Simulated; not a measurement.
Method: DFT PBE, scalar-relativistic, plane waves, PAW. Settings: cutoff 420 eV, Γ-centred meshes spaced at most about 0.3 Å⁻¹, and about 0.25 Å⁻¹ or finer for metals (2π included), Gaussian smearing. No spin polarisation in the final relaxations.

Temperature and zero-point effects are left out.

Two forms of Sn2GeSe2 were relaxed alike.

A.

```yaml
crystal:
  lattice:
    - [-2.84904, 2.84904, 4.29972]
    - [2.84904, -2.84904, 4.29972]
    - [2.84904, 2.84904, -4.29972]
  atoms:
    - { symbol: Sn, position: [0.32467, 0.32467, 0.00000] }
    - { symbol: Sn, position: [0.67533, 0.67533, 0.00000] }
    - { symbol: Ge, position: [0.00000, 0.00000, 0.00000] }
    - { symbol: Se, position: [0.75000, 0.25000, 0.50000] }
    - { symbol: Se, position: [0.25000, 0.75000, 0.50000] }
```

B.

```yaml
crystal:
  lattice:
    - [4.18027, 0.00000, 0.00000]
    - [0.00000, 4.18027, 0.00000]
    - [0.00000, 0.00000, 7.68951]
  atoms:
    - { symbol: Sn, position: [0.50000, 0.00000, 0.50000] }
    - { symbol: Sn, position: [0.00000, 0.50000, 0.50000] }
    - { symbol: Ge, position: [0.00000, 0.00000, 0.00000] }
    - { symbol: Se, position: [0.50000, 0.50000, 0.80732] }
    - { symbol: Se, position: [0.50000, 0.50000, 0.19268] }
```

**Question.** Which would you expect to be lower, and how large is the difference?

**Answer.** A is lower, by 135 meV/atom. A has space group I4/mmm (No. 139), 27.9 Å³/atom and no gap on its mesh; B has space group P4/mmm (No. 123), 26.9 Å³/atom and no gap. Counting Ge or Se atoms around Sn (for each partner element, those within 1.25 times its shortest distance or 1.15 times the sum of covalent radii, where it is the nearest in units of that sum or under 1.3; the shortest distance is added where it is long for a bond), A has Sn 5 and B has Sn 4 from 3.2 Å. The lower one is the more open, so pressure narrows the difference. Even the lower one lies +0.06 eV/atom against the reference forms of the elements (uncorrected), so neither is stable at this level. In A, Sn has 1 Ge at 2.79 Å, 4 Se at 2.92 Å and 1 Sn at 3.02 Å; Ge has 2 Sn at 2.79 Å; Se is surrounded by 4 Sn at 2.92 Å. In B, Sn is surrounded by 4 Sn at 2.96 Å and 4 Se at 3.15 Å; Ge is surrounded by 8 Se at 3.31 Å; Se is surrounded by 1 Se at 2.96 Å, 4 Sn at 3.15 Å and 4 Ge at 3.31 Å. Both come from invented guesses. A third cell relaxed alike, in P-3m1, lies 191 meV/atom below the lower of the two.

Cells relaxed within their symmetry can be saddle points.

Run times: 3 of the runs behind this (PBE cell relaxation; inputs of 5 atoms) took 45 to 47 s of wall time each, on one thread of AMD EPYC 9R45 (Zen 5). Launch command: `dft run input.yaml --threads 1 --pin off --max-ram 2560MiB --backend cpu --events-out ev --progress --plain --runs-dir out`. The hosts were shared with other jobs. The program was a development build.
